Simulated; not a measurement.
The numbers come from plane-wave PAW DFT: PBE, no spin polarisation, 420 eV, 6×6×4 Γ-centred k points, cold occupations (width 0.0477 eV). Nothing was relaxed.

Computed maps in the lattice plane spanned by a (left to right, 4.15 Å, 13 points from zero) and b (bottom to top, 4.15 Å, 13 points from zero), 90° apart, at height 0.000 along c. The fields are smooth PAW ones with compensation charges, not the true ones near nuclei.

Valence density. Digits on a logarithmic scale: 0 up to 0.03 e/Å³, each further digit a factor of 1.6, 9 from 1.3 e/Å³ up:
```
4544455444444
5433345444444
5432234444444
5432245444444
4543445444444
4554554444444
4444444455455
4444444544345
5444444542234
5444444432234
5444444543334
4444444554445
4455544445554
```

Q: The cell is NaAlSi. Which atoms lie within 0.2 Å of this plane, and where (fractions of a and b)?

A: Al at (0.75, 0.25), Al at (0.25, 0.75). The whole cell:
```xyz
6
Lattice="4.1490 0.0000 0.0000 0.0000 4.1490 0.0000 0.0000 0.0000 7.4003" Properties=species:S:1:pos:R:3 pbc="T T T"
Na    1.0373    1.0373    4.5734
Na    3.1118    3.1118    2.8269
Si    1.0373    1.0373    1.6059
Si    3.1118    3.1118    5.7944
Al    3.1118    1.0373    0.0000
Al    1.0373    3.1118    0.0000
```

Origin: a known structure type with other elements, at an estimated volume, so it need not be a known compound.

The run behind this (6 atoms in its input) took 52 s of wall time on one thread (processor not recorded). The program was a development build.
